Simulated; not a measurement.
## ThSb, relaxed from a PbO-type start to space group P4/mmm (read at 0.02 Å)

Computed with an electronic-structure code (plane waves, PAW, 420 eV cutoff): PBE, scalar-relativistic, no spin polarisation, Γ-centred 6×6×8 mesh, 0.05 eV Gaussian smearing; PAW files: the program's generated set soft_2.

```
CELL_PARAMETERS angstrom
5.54147 0.00000 0.00000
0.00000 5.54147 0.00000
0.00000 0.00000 3.87997
ATOMIC_POSITIONS crystal
Th 0.50000 0.00000 0.49987
Th 0.00000 0.50000 0.50013
Sb 0.00000 0.00000 0.00000
Sb 0.50000 0.50000 0.00000
```

The start was a prototype's sites filled with these elements. The Crystallography Open Database lists the compound in space group Fm-3m (rock salt), so this is a trial structure.

The run above is the reference. The same cell was run again with other input settings; several of them aren't fit for production, so the rows show the settings' effect and aren't properties of the material.

```tsv
keys changed	outcome	ΔE (meV/atom)	P (GPa)	gap on the mesh (eV)	cell moment (μB)	largest force component (eV/Å)	SCF iterations	rough core-seconds	new warnings
none (reference)	converged	0.0	-2.6	metal	–	0.001	–	–	–
kpoints.mp_grid.grid: [6, 6, 8] → [5, 5, 6]	converged	6.3	-2.7	metal	–	0.001	6	6	–
hamiltonian.hubbard: {"sites": [{"species": "Th", "l": "f", "u_eff": 2.0}], "double_counting": "fll"}	converged	–	-1.4	metal	–	0.001	7	24	filled band counts differ across k points
basis.ecutrho_ratio: 4 → 8; hamiltonian.hubbard: {"sites": [{"species": "Th", "l": "f", "u_eff": 3.0}], "double_counting": "fll"}; scf.algorithm: "density_mixing"	converged	–	-0.9	metal	–	0.001	7	19	filled band counts differ across k points
basis.ecutwfc: 420 → "400 eV"; hamiltonian.xc: "pbe" → "pbesol"	converged	–	-5.7	metal	–	0.001	6	11	cutoff below recommended
hamiltonian.xc: "pbe" → "revpbe"; basis.ecutwfc: 420 → "300 eV"	converged	–	-1.5	metal	–	0.001	7	7	cutoff below recommended
scf.algorithm: "direct_min"; scf.mixing.algorithm: "broyden"; scf.mixing.beta: 0.3	converged	0.0	-2.6	metal	–	0.001	6	50	–
basis.ecutrho_ratio: 4 → 8	converged	0.0	-2.6	metal	–	0.001	7	13	–
```

ΔE is the energy with the smearing extrapolated to zero. It is left out where the change alters the Hamiltonian or the spin treatment. The varied runs start from atomic densities (corrected by the program's trained start where that serves), with the default search for lower states unless a row changes it.

(1) What happens with these changes: crystal.symmetry: {"detect": false}; kpoints.mp_grid.grid: [6, 6, 8] → [4, 4, 5]?

(2) What happens with these changes: hamiltonian.hubbard: {"sites": [{"species": "Th", "l": "f", "u_eff": 5.0}], "double_counting": "amf"}?

Answers:

(1) outcome converged, ΔE (meV/atom) 17.5, P (GPa) -2.6, gap on the mesh (eV) metal, largest force component (eV/Å) 0.001, SCF iterations 7, rough core-seconds 18.

(2) outcome converged, P (GPa) -2.7, gap on the mesh (eV) metal, largest force component (eV/Å) 0.001, SCF iterations 7, rough core-seconds 19, new warnings filled band counts differ across k points.

At this volume the pressure is -2.6 GPa, so the search was stopped short, and this level's equilibrium lies at a smaller volume.

Of the reference: These numbers lack spin–orbit coupling.

Hardware for the timed runs behind this: 2 threads of Arm Neoverse V1. The hosts were shared with other jobs. The program was a development build.
